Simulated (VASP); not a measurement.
# Results of a VASP single-point calculation on Mg2Sn (strained antifluorite)

POSCAR

```
Sn Mg
 1.0000000000000000
     0.0000000000000000    3.3799352820999999    3.4475339877000000
     3.3799352820999999    0.0000000000000000    3.4475339877000000
     3.3799352820999999    3.3799352820999999    0.0000000000000000
 Sn  Mg
   1   2
Cartesian
  0.0000000000000000  0.0000000000000000  0.0000000000000000
  1.6899676410499997  1.6899676410499997  1.7237669938500000
  5.0699029231499990  5.0699029231499990  5.1713009815500000
```

The gap between bands v and c is 0.04 eV. The least direct gap is 1.82 eV.

Band v is the last that the valence electrons fill when counted band by band, and c is the next. Levels in eV from the top of v:

| point | v−1 | v | c | c+1 |
| --- | --- | --- | --- | --- |
| Γ | 0.00 | 0.00 | 1.85 | 2.29 |
| X | -2.26 | -2.21 | 0.04 | 0.37 |
| K | -3.60 | -1.80 | 0.74 | 3.03 |
| L | -0.97 | -0.83 | 0.99 | 2.40 |
| W | -3.81 | -2.76 | 2.96 | 3.25 |

Which of these levels of theory gave these results?
A. PBE with spin–orbit coupling
B. PBEsol
C. PBE0
D. PBE
E. r²SCAN
F. LDA
G. HSE06

E.

The INCAR was:

```
LCHARG = .FALSE.
PREC = Accurate
LASPH = .TRUE.
SIGMA = 0.02
ALGO = Normal
ISMEAR = -1
NSW = 0
IBRION = -1
ISIF = 2
ENCUT = 520
LWAVE = .FALSE.
METAGGA = R2SCAN
EDIFF = 1E-7
NBANDS = 16
NELM = 120
LREAL = .FALSE.
```

Timing: the r2SCAN single point behind this (3 atoms in its input) took 1.8 min (wall time) on one MPI rank of Intel Xeon Platinum 8488C. Launch command: `mpirun -np 1 vasp_std`. The host was shared, so the time is rough.
